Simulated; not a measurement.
**LuSe (rocksalt structure)**

Level of theory: DFT, HSE06, scalar-relativistic, no spin polarisation; plane waves to 420 eV with PAW datasets, Γ-centred 6×6×6 mesh, 0.05 eV Gaussian smearing; PAW files: the program's generated set soft_2.

```
Lu Se
1.0
     0.00000    2.80989    2.80989
     2.80989    0.00000    2.80989
     2.80989    2.80989    0.00000
Lu Se
1 1
Direct
  0.50000 0.50000 0.50000
  0.00000 0.00000 0.00000
```

The start was a prototype's sites filled with these elements; the Crystallography Open Database holds the compound in this structure.

The volume is at zero pressure for this level.

Path: Γ–X–U | K–Γ–L–W–X, with Γ = (0.000, 0.000, 0.000), X = (0.500, 0.000, 0.500), U = (0.625, 0.250, 0.625), K = (0.375, 0.375, 0.750), L = (0.500, 0.500, 0.500), W = (0.500, 0.250, 0.750) in reciprocal vectors of the calculation's cell.

Question: Is it a metal or an insulator, and if it has a gap, where are the band edges on this path?

Answer: A metal: bands cross the Fermi level.

Bands as a text map, energy in eV from the Fermi level (dashes), each leg drawn with the same width:
```
  2.86 |  *   * **       *        
  2.57 |     *    * *       *   * 
  2.29 |    *  *  ***   * *   *  *
  2.00 |   *  *              **   
  1.71 |  *       **  *  *     ** 
  1.43 |  * **            **     *
  1.14 | *          *  *    **    
  0.86 |**         * *  *         
  0.57 |            *             
  0.29 |*            ***          
  0.00 |------------*-*-----------
 -0.29 |*            *        *   
 -0.57 | *                        
 -0.86 |        **                
 -1.14 |                          
 -1.43 |       *               *  
 -1.71 |  *                       
 -2.00 |      *                   
 -2.29 |   *                    * 
 -2.57 |    **                   *
 -2.86 |                          
 -3.14 |                          
 -3.43 |                          
 -3.71 |*            *            
 -4.00 |                          
 -4.29 | *          * *           
 -4.57 |            *             
 -4.86 |  *           *           
        Γ   X   UK   Γ   L   W   X
```

The calculation's cell holds 41 valence electrons, an odd number. Without magnetic order each band takes two, so one stays part-filled and the crystal must be a metal. (Only strong correlation, outside this picture, could make a Mott insulator of it.) A formal count (Lu³⁺, Se²⁻) leaves 1 electron a formula unit beyond the anions' closed shells. It goes into the bands above the anion p states, which fits the metal found.

Scalar-relativistic only: spin–orbit splittings of the heavy atoms' levels are missing. Spin polarisation wasn't tried. For a metal under a hybrid functional this mesh is coarse.

Time and hardware: the HSE06 single point behind this (2 atoms in its input) took 3 min (wall time) on 4 threads of AMD EPYC 7R43 (Zen 3), with a peak memory of 1.6 GiB. The command was `dft run input.yaml --threads 4 --pin off --max-ram 8192MiB --backend cpu --events-out ev --progress --plain --runs-dir out`. The host was shared with other jobs. The program was a development build.
